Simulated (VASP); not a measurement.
# Nb₁₂H: harmonic vibrations of an adsorbate, by atoms left free

Nb₁₂H, slab, 13 atoms in the cell. PBE, harmonic vibrations; PAW potentials Nb_sv, H (PBE set).

| Atoms left free | Zero-point energy (eV) | Vibrational entropy at 298 K (meV/K) | Displaced cells | Ionic steps, all stages | Electronic steps, all stages | Time (s) |
|---|---|---|---|---|---|---|
| the adsorbate | 0.174 | 0.017 | 6 | 24 | 353 | 893 |
| the adsorbate and the three nearest surface atoms | 0.249 | 1.178 | 24 | 42 | 598 | 1706 |
| the adsorbate and four metal atoms around it | 0.283 | 1.485 | 30 | 48 | 685 | 2034 |

Limits: the slab is thin and the surface cell small, so the value carries both errors; the zero-point energy and the entropy count all atoms left free, so they grow with their number.

## Input of the first row

INCAR.step1:
```
SYSTEM = Nb12H
PREC = Accurate
ENCUT = 300
EDIFF = 1E-7
ISMEAR = 1
SIGMA = 0.1
LREAL = .False.
LASPH = .True.
NELM = 100
ALGO = Normal
LWAVE = .False.
LCHARG = .False.
KPAR = 2
IBRION = 2
NSW = 100
ISIF = 2
EDIFFG = -0.01
POTIM = 0.5
```

INCAR.step2, as INCAR.step1 but for:
```
- IBRION = 2
- NSW = 100
- ISIF = 2
- EDIFFG = -0.01
- POTIM = 0.5
+ IBRION = 5
+ NFREE = 2
+ POTIM = 0.015
+ NSW = 1
```

KPOINTS:
```
k-points
0
Gamma
  4 4 1
```

POSCAR.step1:
```
Nb12H
1.0
    6.6558000000      0.0000000000      0.0000000000
    3.3279000000      4.7063613142      0.0000000000
    0.0000000000      0.0000000000     19.8763613142
Nb H
12 1
Selective dynamics
Direct
    0.0000000000      0.0000000000      0.3018661165  F F F
    0.5000000000      0.0000000000      0.3018661165  F F F
    0.0000000000      0.5000000000      0.3018661165  F F F
    0.5000000000      0.5000000000      0.3018661165  F F F
   -0.2500000000      0.5000000000      0.4202570342  T T T
    0.2500000000      0.5000000000      0.4202570342  T T T
   -0.2500000000      1.0000000000      0.4202570342  T T T
    0.2500000000      1.0000000000      0.4202570342  T T T
    0.0000000000      0.0000000000      0.5386479520  T T T
    0.5000000000      0.0000000000      0.5386479520  T T T
    0.0000000000      0.5000000000      0.5386479520  T T T
    0.5000000000      0.5000000000      0.5386479520  T T T
    0.1875000000      0.1250000000      0.5803690818  T T T
```

POSCAR.step2:
```
Nb12H
1.0
    6.6558000000      0.0000000000      0.0000000000
    3.3279000000      4.7063613142      0.0000000000
    0.0000000000      0.0000000000     19.8763613142
Nb H
12 1
Selective dynamics
Direct
    0.0000000000      0.0000000000      0.3018661165  F F F
    0.5000000000      0.0000000000      0.3018661165  F F F
    0.0000000000      0.5000000000      0.3018661165  F F F
    0.5000000000      0.5000000000      0.3018661165  F F F
    0.7509522968      0.4988828782      0.4164476971  F F F
    0.2501648250      0.4988828782      0.4164476971  F F F
    0.7500802757      0.9998394485      0.4146371454  F F F
    0.2505178751      0.9989642498      0.4171326373  F F F
    0.9977261007      0.0063864963      0.5324358718  F F F
    0.4958874030      0.0063864963      0.5324358718  F F F
    0.9999351769      0.5001296463      0.5314243413  F F F
    0.5106809313      0.4786381374      0.5308539862  F F F
    0.1856878989      0.1286242021      0.5856707184  T T T
```

Commands (each step's output is kept before the next begins):
```
cat potpaw_PBE.64/Nb_sv/POTCAR potpaw_PBE.64/H/POTCAR > POTCAR
cp INCAR.step1 INCAR
cp POSCAR.step1 POSCAR
mpirun -np 8 vasp_std > vasp.out
# POSCAR: the relaxed cell, only the named atoms free
cp INCAR.step2 INCAR
cp POSCAR.step2 POSCAR
mpirun -np 8 vasp_std > vasp.out
```

VASP 6.6.1 took 893 s on 8 cores (Intel Xeon Platinum 8488C (Sapphire Rapids)), a shared host.
